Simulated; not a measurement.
**What a trial cell of NdS₂ relaxes into**

All numbers below come from DFT PBE, scalar-relativistic, plane waves, PAW, and for the lanthanide a 4f-in-core norm-conserving potential. Cutoff 660 eV, Gaussian smearing, Γ-centred meshes. Cell and atoms relax first on a coarse mesh and then on a finer one. In between, the cell is made exact in the group found at 0.06 Å. In metals the finer mesh still leaves noise of several meV/atom or more. The steps can't lower the symmetry of their start. No spin polarisation.

The cell of NdS₂ is invented: random cell by space group and Wyckoff sites (P6_3/mmc, No. 194). The dimensions are guesses.

Space group P6_3/mmc (No. 194). a = 5.608 Å, b = 5.608 Å, c = 5.571 Å, α = 90.00°, β = 90.00°, γ = 120.00°
```csv
atom,site,symmetry,x,y,z
Nd,2b,-6m2,0.0000,0.0000,0.2500
S,4f,3m.,0.3333,0.6667,0.9347
```

Energies over the elements count from the elements' standard structures at the same level, with no fitted energy shifts.

Task: What does it relax into?

Result: The symmetry stays P6_3/mmc (No. 194). The volume per atom grows by 16.3 %, from 25.3 to 29.4 Å³. The shortest distance goes from 2.06 Å (S–S) to 2.83 Å (Nd–S). The ratio c/a of the conventional cell changes by a factor of 2.71. The energy falls by about 1.1 eV/atom (the start's value is from the coarse mesh). Conventional cell: a = 4.228 Å, c = 11.398 Å. Nd has 6 S at 2.83 Å; S is surrounded by 3 Nd at 2.83 Å and 1 S at 2.86 Å.

```
Nd S
1.0
     4.22828    0.00000    0.00000
    -2.11414    3.66180    0.00000
     0.00000    0.00000   11.39772
Nd S
2 4
Direct
  0.00000 0.00000 0.25000
  0.00000 0.00000 0.75000
  0.33333 0.66667 0.87539
  0.66667 0.33333 0.37539
  0.66667 0.33333 0.12461
  0.33333 0.66667 0.62461
```

Task: Give its energy and gap.

Result:

* Formation energy: −1.27 eV/atom
* Gap on the 12×12×4 mesh of the 6-atom cell: 0 eV (a metal)

The last run used Gaussian smearing of 0.10 eV. No dispersion correction is applied, so the spacing and binding between layers, chains or molecules are poorly described. The reference form of S is held partly by dispersion forces, which this level lacks. Symmetry constrained the relaxation, so the result can be a saddle point. Another cell of NdS2 relaxed alike, in Fm-3m, lies 139 meV/atom lower, so this cell isn't the stable form at this level.

The lanthanide is trivalent by construction, without f bands, f moments or other valences. The reference runs of the other elements, and any phases without the lanthanide, used 420 eV, which shifts energies against them by under 10 meV/atom. The lanthanide's reference is the lowest of its hcp, dhcp and fcc cells.

Wall times, where recorded: PBE single point (6 atoms), 30 s; PBE cell relaxation (3 runs, 3 to 6 atoms), 2.3 to 12 min each. They ran on one thread of Intel Xeon at 2.5 GHz (Skylake/Cascade Lake). Launch command: `dft run input.yaml --threads 1 --pin off --max-ram 2560MiB --backend cpu --events-out ev --progress --plain --runs-dir out`. Each time covers all that its run computed. The hosts were shared, and the program was a development build.
